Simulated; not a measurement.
## Structure optimisation: titanium, diamond

Level of theory: DFT, RPBE, plane waves (420 eV) with PAW, scalar-relativistic. The PAW files were generated under PBE, with cores re-solved for the functional.

k-point mesh 10×10×10, Fermi-Dirac smearing 0.1 eV, no spin polarisation. Cell and atoms relax.

Starting structure:

```
Ti
1.0
     0.00000    2.87802    2.87802
     2.87802    0.00000    2.87802
     2.87802    2.87802    0.00000
Ti
2
Direct
  0.12500 0.12500 0.12500
  0.87500 0.87500 0.87500
```

Task: The pressure at the start is 1.0 GPa. By how much does the volume change?

Result: From 23.84 to 24.68 Å³ per atom, 3.5 %. The final cell has a = 5.823 Å.

Task: How much energy does the relaxation gain?

Result: 2.6 meV per atom.

The RPBE relaxation behind this (2 atoms in its input) took 4 s (wall time) on 2 threads of Arm Neoverse V2. The host was shared with other jobs. The program was a development build.
